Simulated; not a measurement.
Method: DFT PBE, scalar-relativistic, plane waves, PAW. All cells share a 420 eV cutoff and Γ-centred k meshes spaced at most about 0.3 Å⁻¹ (about 0.25 or finer for metals, 2π included). No spin polarisation in the final relaxations.

These are static total energies at zero pressure. All come from trial cells, and lower structures may exist.

Question: These unrelaxed guesses for LaF are each relaxed within their symmetry. Order them by the energy at which they end, lowest first.
1.

Space group P6_3/mmc (No. 194). a = 3.718 Å, b = 3.718 Å, c = 6.479 Å, α = 90.00°, β = 90.00°, γ = 120.00°
```csv
atom,site,symmetry,x,y,z
La,2c,-6m2,0.3333,0.6667,0.2500
F,2a,-3m.,0.0000,0.0000,0.5000
```

2.

Space group P4/mmm (No. 123). a = 3.042 Å, b = 3.042 Å, c = 4.597 Å, α = 90.00°, β = 90.00°, γ = 90.00°
```csv
atom,site,symmetry,x,y,z
La,1b,4/mmm,0.0000,0.0000,0.5000
F,1d,4/mmm,0.5000,0.5000,0.5000
```

3.

Space group Fm-3m (No. 225). a = 5.561 Å, b = 5.561 Å, c = 5.561 Å, α = 90.00°, β = 90.00°, γ = 90.00°
```
atom  site  symmetry       x       y       z
  La    4a      m-3m  0.0000  0.0000  0.0000
   F    4b      m-3m  0.5000  0.0000  0.0000
```

4.

Space group F-43m (No. 216). a = 5.822 Å, b = 5.822 Å, c = 5.822 Å, α = 90.00°, β = 90.00°, γ = 90.00°
```
atom  site  symmetry       x       y       z
  La    4b      -43m  0.5000  0.0000  0.0000
   F    4d      -43m  0.2500  0.2500  0.7500
```

Answer: 1 (ends in P6_3/mmc, anti-nickel arsenide type, 0 meV/atom), 3 (ends in Fm-3m, rock salt type, 12 meV/atom), 4 (ends in F-43m, zinc blende type, 34 meV/atom), 2 (ends in P4/mmm, 128 meV/atom).

For metals, differences of a few meV/atom aren't resolved. A magnetic state wasn't ruled out in cells without spin, among them F-43m. With atoms moved at random, P6_3/mmc came back. Other cells relaxed within their symmetry can be saddle points. Some candidate types were left out of the draw beforehand, so a known form may be missing.

Timing: 4 of the runs behind this (PBE cell relaxation; inputs of 2 to 4 atoms) took 14 to 64 s of wall time each, on one thread of Intel Xeon 6975P-C (Granite Rapids). Launch command: `dft run input.yaml --threads 1 --pin off --max-ram 2560MiB --backend cpu --events-out ev --progress --plain --runs-dir out`. The hosts were shared, so the times are rough. The program was a development build.
